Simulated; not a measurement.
CuF2:

```
CELL_PARAMETERS angstrom
2.93669 0.00000 0.00000
-1.46835 2.54325 0.00000
0.00000 0.00000 4.73749
ATOMIC_POSITIONS crystal
Cu 0.00000 0.00000 0.00000
F 0.33333 0.66667 0.25200
F 0.66667 0.33333 0.74800
```

The cell comes from a database or a generator and needn't be the stable form of this composition.

```yaml
Program: an electronic-structure code
Task: relaxation of cell and atoms
Functional: BLYP
Dispersion: D4
Potentials_or_basis: built-in PAW
Cutoff: "420 eV (not typed: the program's choice for these potentials)"
k_mesh: 10 × 10 × 6
Occupations: fermi-dirac, width 0.05 eV
Spin: no spin polarisation
```

At the start: volume 11.79 Å³/atom.

Question: Where does the relaxation end?

Answer: It ends after 12 steps and the volume is 11.86 Å³/atom (+0.5 %); space group P-3m1 (No. 164, to 0.05 Å).

The path:
| step | energy change (eV) | largest force (eV/Å) | volume (Å³) |
| --- | --- | --- | --- |
| 1 | 0.0000 | 0.7582 | 35.38 |
| 2 | -0.2347 | 0.5984 | 37.24 |
| 3 | -0.3221 | 0.1962 | 37.37 |
| 4 | -0.3509 | 0.0157 | 35.48 |
| 5 | -0.3517 | 0.0006 | 35.36 |
| 6 | -0.3951 | 0.0053 | 35.36 |
| 7 | -0.3996 | 0.1067 | 35.02 |
| 8 | -0.4037 | 0.0056 | 35.48 |
| 9 | -0.4029 | 0.0009 | 35.63 |
| 10 | -0.4056 | 0.0007 | 35.63 |
| 11 | -0.4061 | 0.0000 | 35.57 |
| 12 | -0.4057 | 0.0002 | 35.57 |

Final structure:
```yaml
crystal:
  lattice:
    - [3.20342, 0.00000, 0.00000]
    - [-1.60171, 2.77424, 0.00000]
    - [0.00000, 0.00000, 4.00276]
  atoms:
    - { symbol: Cu, position: [0.00000, 0.00000, 0.00000] }
    - { symbol: F, position: [0.33333, 0.66667, 0.22803] }
    - { symbol: F, position: [0.66667, 0.33333, 0.77197] }
```

Caveat: the plane-wave basis is chosen anew once the cell has moved, so the energies of steps on either side of that aren't comparable; the pressure holds a Pulay correction of +1.0 GPa for the finite cutoff; an odd number of electrons without spin polarisation forces a metal; a magnetic or distorted state may lie lower; the run has no spin polarisation; pairwise dispersion overbinds metals, which lowers pressure and volume; the PAW data sets come from PBE, with cores solved anew for the run's functional, which leaves a small shift of forces and pressure.

Cost: the BLYP+D4 cell relaxation behind this (3 atoms in its input) took 23 s of wall time on 2 threads of Arm Neoverse V2, with a peak memory of 0.35 GiB. Command: `dft run input.yaml --threads 2 --pin off --max-ram 5632MiB --backend cpu --events-out ev --progress --plain --runs-dir out`. The host was shared, and the program was a development build.
